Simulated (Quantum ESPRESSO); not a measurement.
The system is Hg2Te.

```
Hg Te
1.0
     4.01143    0.00000    0.00000
    -2.00571    3.47400    0.00000
     0.00000    0.00000    5.50474
Hg Te
2 1
Direct
  0.33333 0.66667 0.25000
  0.66667 0.33333 0.75000
  0.00000 0.00000 0.00000
```

The cell was built by a generator and needn't be a form met in nature.

- Program: Quantum ESPRESSO 7.5
- Task: phonons and electron-phonon coupling
- Functional: PBE
- Potentials or basis: GBRV 1.5 PBE
- Cutoff: 612 eV
- Density cutoff: 4898 eV
- k mesh: 6 × 6 × 4
- Occupations: methfessel-paxton, width 0.272 eV
- Spin: no spin polarisation
- Mixing beta: 0.5
- Most SCF iterations: 120
- SCF threshold: 6e-10 Ry
- q mesh: 2 × 2 × 1

The cell and the atoms were relaxed first, to 28.87 Å³/atom (a = 4.485 Å, b = 4.485 Å, c = 4.972 Å, α = 90.00°, β = 90.00°, γ = 120.00°), and the response was taken there.

```xyz
3
Lattice="4.4852 0.0000 0.0000 -2.2426 3.8843 0.0000 0.0000 0.0000 4.9720" Properties=species:S:1:pos:R:3 pbc="T T T"
Hg    0.0000    2.5895    1.6524
Hg    2.2426    1.2948    3.3195
Te    0.0000    0.0000    0.0000
```

Problem. Is this structure dynamically stable at this level, and how far does the spectrum reach?

Solution. No: the interpolated spectrum has imaginary modes, down to 46i cm⁻¹ near L. The highest frequency is 101 cm⁻¹.

Phonon frequencies at the corners of the path (cm⁻¹, interpolated; i marks imaginary ones):
```
point                   frequencies
    Γ       0 0 0 57 65 65 66 72 72
    M  29i 30 40 45 50 69 83 89 100
    K    23 26 26 56 56 70 88 88 91
    A    28 35 35 42 43 43 72 79 79
    L  46i 36 39 60 60 63 82 83 101
    H    36 36 40 48 48 56 89 89 95
```

Phonon states per cell in windows of 10 cm⁻¹ (negative: imaginary):
| from (cm⁻¹) | total | Hg | Te |
| --- | --- | --- | --- |
| -50 | 0.03 | 0.02 | 0.01 |
| -40 | 0.17 | 0.10 | 0.07 |
| -30 | 0.25 | 0.15 | 0.10 |
| -20 | 0.27 | 0.17 | 0.10 |
| -10 | 0.13 | 0.09 | 0.05 |
| 0 | 0.09 | 0.06 | 0.03 |
| 10 | 0.09 | 0.07 | 0.02 |
| 20 | 0.58 | 0.49 | 0.09 |
| 30 | 1.14 | 1.00 | 0.14 |
| 40 | 0.93 | 0.76 | 0.17 |
| 50 | 1.39 | 1.20 | 0.19 |
| 60 | 0.95 | 0.88 | 0.07 |
| 70 | 0.56 | 0.24 | 0.32 |
| 80 | 1.68 | 0.60 | 1.08 |
| 90 | 0.70 | 0.15 | 0.56 |
| 100 | 0.01 | 0.00 | 0.01 |

A q mesh this small can miss soft modes between its points.

Caveat: the k mesh is coarse; the mesh is thin for the phonons of a metal; some modes are imaginary; the layers were relaxed without a dispersion term, so their spacing and the soft interlayer modes are unreliable; the interpolated spectrum has imaginary branches, which spoil the λ, ω_log and α²F that the log prints; λ from interpolated matrix elements is rough: modes that symmetry makes equal can differ by tens of percent; the q mesh is small, so phonon branches between its points and thermal values are rough.

The Quantum ESPRESSO run behind this (3 atoms in its input) took 17 min (wall time) on 4 MPI ranks of Arm Neoverse V2. The host was shared, so the time is rough.
